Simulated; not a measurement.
Method: DFT PBE, scalar-relativistic, plane waves, PAW. All cells share a 420 eV cutoff and Γ-centred k meshes spaced about 0.3 Å⁻¹ or finer (0.25 for metals, 2π included). No spin polarisation in the final relaxations.

These are static total energies at zero pressure. All come from trial cells, and lower structures may exist.

Question: Which of these relaxed structures of SnBi₂O₂ is the lowest in energy?
A. Space group I4mm (No. 107), tetragonal, a = 3.835 Å, c = 14.765 Å. Around Sn lie 4 O at 2.27 Å and 8 Bi at 3.59–3.70 Å; Bi on its first site is surrounded by 4 O at 2.31 Å, 4 Sn at 3.70 Å and 8 Bi at 3.70–3.84 Å; Bi on its second site has 4 Sn at 3.59 Å, 8 Bi at 3.70–3.84 Å and 8 O at 4.06–4.26 Å; O is surrounded by 2 Sn at 2.27 Å, 2 Bi at 2.31 Å, 4 O at 2.71 Å, 4 O at 3.84 Å, 2 Bi at 4.06 Å and 2 Bi at 4.26 Å.
B. Space group I4/mmm (No. 139), tetragonal, a = 3.859 Å, c = 14.778 Å. Sn is surrounded by 8 Bi at 3.62 Å and 4 Sn at 3.86 Å; Bi is surrounded by 4 O at 2.34 Å and 4 Sn at 3.62 Å; O is surrounded by 4 Bi at 2.34 Å and 4 O at 2.73 Å.
C. Space group P-3m1 (No. 164), trigonal, a = 3.353 Å, c = 11.365 Å. Sn is surrounded by 6 O at 2.17 Å; Bi is surrounded by 9 Bi at 3.35–3.41 Å and 3 O at 3.82 Å; O has 3 Sn at 2.17 Å, 3 O at 2.76 Å, 6 O at 3.35 Å and 3 Bi at 3.82 Å.

Answer: C. It has space group P-3m1 (No. 164); the next, A, with space group I4mm (No. 107), lies 32 meV/atom higher. Counting O atoms around Bi and Sn (those within 1.25 times the shortest such distance or 1.15 times the sum of covalent radii; the shortest distance is added where it is long for a bond; a slash parts the counts of unlike sites), the lowest has Sn 6, Bi 3 from 3.8 Å and the next has Sn 4, Bi 4/8 from 4.1 Å.

No dispersion correction is applied, so the spacing and binding between layers, chains or molecules are poorly described (P-3m1), and this can change margins and order among such cells. These runs have no spin–orbit coupling, which can matter for Bi. The P-3m1 cell has imaginary phonons, to 30i cm⁻¹ on its k mesh, which in a cell without a gap can be an artefact. Without a clear test, and held by symmetry: I4mm and I4/mmm. Some structure types and database cells were kept out of the candidates from the start, so a known form may be missing.

Cost: 6 of the runs behind this (PBE cell relaxation; inputs of 5 atoms) took 29 s to 10 min of wall time each (median 1.9 min), on one thread of Intel Xeon Platinum 8259CL (Skylake/Cascade Lake). Launch command: `dft run input.yaml --threads 1 --pin off --max-ram 2560MiB --backend cpu --events-out ev --progress --plain --runs-dir out`. The hosts were shared with other jobs. The program was a development build.
